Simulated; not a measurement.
The cell is LuBi (honeycomb monolayer); cell and atoms were relaxed with r2SCAN. The sheet's in-plane cell has a = 5.035 Å, b = 5.035 Å (γ = 120.0°), and its outermost atoms lie 0.01 Å apart along the normal. Around Lu lie 3 Bi at 2.91 Å; around Bi lie 3 Lu at 2.91 Å.

3 runs of the program on this cell differ in the functional (and in the settings that go with it). Levels are in eV from each run's valence top; v1 is the last filled band, c1 the first empty one.

Run A, mean stress +0.2 N/m (compression positive):

| point | v4 | v3 | v2 | v1 | c1 | c2 |
| --- | --- | --- | --- | --- | --- | --- |
| Γ | -8.08 | -0.82 | -0.82 | -0.16 | 1.99 | 3.64 |
| M | -8.11 | -2.29 | -0.06 | -0.05 | 2.54 | 3.41 |
| K | -8.11 | -2.06 | -0.74 | 0.00 | 2.85 | 2.88 |

Run B, mean stress 0.0 N/m (compression positive):

| point | v4 | v3 | v2 | v1 | c1 | c2 |
| --- | --- | --- | --- | --- | --- | --- |
| Γ | -5.25 | -0.75 | -0.75 | -0.14 | 1.76 | 3.13 |
| M | -5.27 | -2.05 | -0.07 | 0.00 | 2.26 | 2.94 |
| K | -5.26 | -1.83 | -0.62 | -0.02 | 2.46 | 2.53 |

Run C, mean stress -0.9 N/m (compression positive):

| point | v4 | v3 | v2 | v1 | c1 | c2 |
| --- | --- | --- | --- | --- | --- | --- |
| Γ | -5.33 | -0.78 | -0.78 | -0.16 | 1.14 | 2.64 |
| M | -5.34 | -2.15 | -0.13 | 0.00 | 1.70 | 2.43 |
| K | -5.34 | -1.97 | -0.62 | -0.08 | 2.04 | 2.11 |

Problem. Match the runs to LDA, r2SCAN, HSE06.

Solution. A is HSE06, B is r2SCAN, C is LDA. In order of the gap: LDA 1.14, r2SCAN 1.76, HSE06 1.99 eV.

Simulation only: spin-unpolarised, and no claim that this is the phase found in nature.

Spin-orbit coupling is left out; in compounds of Pb, Bi, Tl or Hg it can lower a gap by up to about 1 eV, split its edges or invert the bands.

The program warns that its thresholds are loose for a hybrid's stress.

Run times: 6 timed runs behind this (inputs of 2 atoms) needed 4.9 to 92 s of wall time each (median 37 s), on 2 threads of AMD EPYC 7R13 (Zen 3), plus one NVIDIA H100 GPU for 3 of the runs. Among them: LDA single point, 4.9 s on 2 threads; r2SCAN single point, 14 s on 2 threads; r2SCAN relaxation, 59 s on one NVIDIA H100 GPU, with 2 threads; HSE06 single point, 92 s on one NVIDIA H100 GPU, with 2 threads. Each time covers all that its run computed. The hosts were shared with other jobs. The program was a development build.
